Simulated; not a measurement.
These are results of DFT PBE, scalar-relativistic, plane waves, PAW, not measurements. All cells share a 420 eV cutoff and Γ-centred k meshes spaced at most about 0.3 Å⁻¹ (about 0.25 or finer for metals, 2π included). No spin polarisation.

Each guess is relaxed in cell and atoms at zero pressure, on a coarse mesh first where it starts far from rest and then on a converged one. The steps can't lower the symmetry of the start, but it can rise. Energies are static (0 K, no zero-point motion).

Two unrelaxed guesses for Zn4SnN:

A.

```xyz
6
Lattice="-3.3893 3.3893 2.6079 3.3893 -3.3893 2.6079 3.3893 3.3893 -2.6079" Properties=species:S:1:pos:R:3 pbc="T T T"
Zn    1.6947    1.6947    1.3040
Zn    1.6947    1.6947   -1.3040
Zn   -1.6947    1.6947    1.3040
Zn    1.6947   -1.6947    1.3040
Sn    0.0000    0.0000    0.0000
N     0.0000    0.0000    2.6079
```

B.

```xyz
6
Lattice="3.8648 0.0000 0.0000 0.0000 3.8648 0.0000 0.0000 0.0000 5.8384" Properties=species:S:1:pos:R:3 pbc="T T T"
Zn    1.9324    0.0000    4.1826
Zn    0.0000    1.9324    1.6558
Zn    1.9324    0.0000    1.6558
Zn    0.0000    1.9324    4.1826
Sn    0.0000    0.0000    0.0000
N     1.9324    1.9324    2.9192
```

Problem. Which guess leads to the lower structure, and by how much?

Solution. B ends lower, by 0.37 eV/atom. A: I4/mmm at 20.0 Å³/atom → I4/mmm at 20.7 Å³/atom; B: P4/mmm at 14.5 Å³/atom → P4/mmm at 17.4 Å³/atom. Counting Sn or Zn atoms around N (for each partner element, those within 1.25 times its shortest distance or 1.15 times the sum of covalent radii, where it is the nearest in units of that sum or under 1.3; the shortest distance is added where it is long for a bond), the end of A has N 2 and the end of B has N 8 from 2.3 Å. End of A. Conventional cell: a = 7.177 Å, c = 4.819 Å. Zn is surrounded by 2 Zn at 2.41 Å, 2 N at 2.81 Å and 2 Sn at 2.81 Å; Sn is surrounded by 2 N at 2.41 Å and 8 Zn at 2.81 Å; N is surrounded by 2 Sn at 2.41 Å and 8 Zn at 2.81 Å. End of B. Conventional cell: a = 3.636 Å, c = 7.894 Å. Zn has 2 N at 2.31 Å, 4 Zn at 2.57 Å, 1 Zn at 2.84 Å and 2 Sn at 3.11 Å; around Sn lie 8 Zn at 3.11 Å and 4 Sn at 3.64 Å; N has 8 Zn at 2.31 Å.

Ends held by symmetry can be saddle points. Even the lowest of the cells shown lies +0.38 eV/atom against the elements. Some candidate types were left out of the draw beforehand, so a known form may be missing.
